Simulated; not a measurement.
## Relaxing AlReAu

These are results of an electronic-structure code, DFT PBE, scalar-relativistic, plane waves, PAW, not measurements. Cutoff 420 eV, Γ-centred k mesh, Gaussian smearing, no spin polarisation in the final step.

The start puts AlReAu on the sites of a reported KZnP cell (P6_3/mmc, No. 194), with Al in place of K, Re in place of Zn, Au in place of P, at a guessed volume.

```
CELL_PARAMETERS angstrom
3.60248 0.00000 0.00000
-1.80124 3.11984 0.00000
0.00000 0.00000 8.93134
ATOMIC_POSITIONS crystal
Al 0.00000 0.00000 0.00000
Al 0.00000 0.00000 0.50000
Re 0.33333 0.66667 0.75000
Re 0.66667 0.33333 0.25000
Au 0.33333 0.66667 0.25000
Au 0.66667 0.33333 0.75000
```

Cell and atoms relax at zero pressure; the relaxation can't lower the symmetry of the start. After a coarse first stage the cell is made exact in the group found at 0.06 Å.

The zero of energy is the elements' standard structures at the same level; no fitted shifts are applied.

(1) Which crystal results?

(2) What are its volume, energy, density and gap?

## Answers

(1) It keeps P6_3/mmc (No. 194), but not the shape of the type it started on. Conventional cell: a = 4.477 Å, c = 5.654 Å. Al has 2 Al at 2.83 Å, 6 Au at 2.95 Å and 6 Re at 2.95 Å; around Re lie 3 Au at 2.58 Å, 2 Au at 2.83 Å and 6 Al at 2.95 Å; around Au lie 3 Re at 2.58 Å, 2 Re at 2.83 Å and 6 Al at 2.95 Å.

```xyz
6
Lattice="4.4771 0.0000 0.0000 -2.2385 3.8773 0.0000 0.0000 0.0000 5.6535" Properties=species:S:1:pos:R:3 pbc="T T T"
Al    0.0000    0.0000    0.0000
Al    0.0000    0.0000    2.8268
Re    0.0000    2.5848    4.2401
Re    2.2385    1.2924    1.4134
Au    0.0000    2.5848    1.4134
Au    2.2385    1.2924    4.2401
```

(2) The volume per atom is 16.36 Å³, the density is 13.88 g/cm³ and the energy over the elements is 0.62 eV/atom. The gap on the 12×12×8 mesh is 0 eV (a metal).

The final run used a 12×12×8 mesh on its 6-atom cell and 0.10 eV smearing. The k mesh leaves about 4 meV/atom of noise in metals. Spin–orbit coupling is left out. A structure relaxed within its symmetry needn't be a true minimum.

Cost: 4 runs of about 3.3 core-minutes in all, on Arm Neoverse V1 (shared hosts).